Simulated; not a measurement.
# Structure optimisation: palladium, bcc

Theory: DFT, PBEsol, plane waves (420 eV) with PAW, scalar-relativistic. The PAW files were generated under PBE, with cores re-solved for the functional.

k-point mesh 10×10×10, Fermi-Dirac smearing 0.05 eV, starting moments 0.50, -0.50 μB. Cell and atoms relax.

Starting structure:

```yaml
crystal:
  lattice:
    - [3.087336306, 0.0, 0.0]
    - [0.0, 3.087336306, 0.0]
    - [0.0, 0.0, 3.087336306]
  atoms:
    - { symbol: Pd, position: [0.0, 0.0, 0.0], spin: 0.5 }
    - { symbol: Pd, position: [0.5, 0.5, 0.5], spin: -0.5 }
hamiltonian:
  xc: pbesol
  pseudopotentials:
    kind: paw
    paw:
      Pd: "pseudopotentials/Pd.paw"
basis:
  ecutwfc: 420
  fft_grid_basis: typed
kpoints:
  mp_grid: { grid: [10, 10, 10], shift: [0, 0, 0] }
magnetization:
  spin_polarized: true
scf:
  occupations: { method: fermi_dirac, width: 0.05 }
relax:
  max_steps: 60
  f_tol: 0.01
  cell: {}
```

Q: What cell does the relaxation end in?

A: Im-3m with a = 3.083 Å; 14.65 Å³ per atom against 14.71 at the start (-0.4 %).

Q: How much energy does the relaxation gain?

A: 0.2 meV per atom.

Q: Which magnetic state does it end in?

A: non-magnetic.

Timing: the PBEsol relaxation behind this (2 atoms in its input) needed 4 s on 2 threads (processor not recorded). The program was a development build.
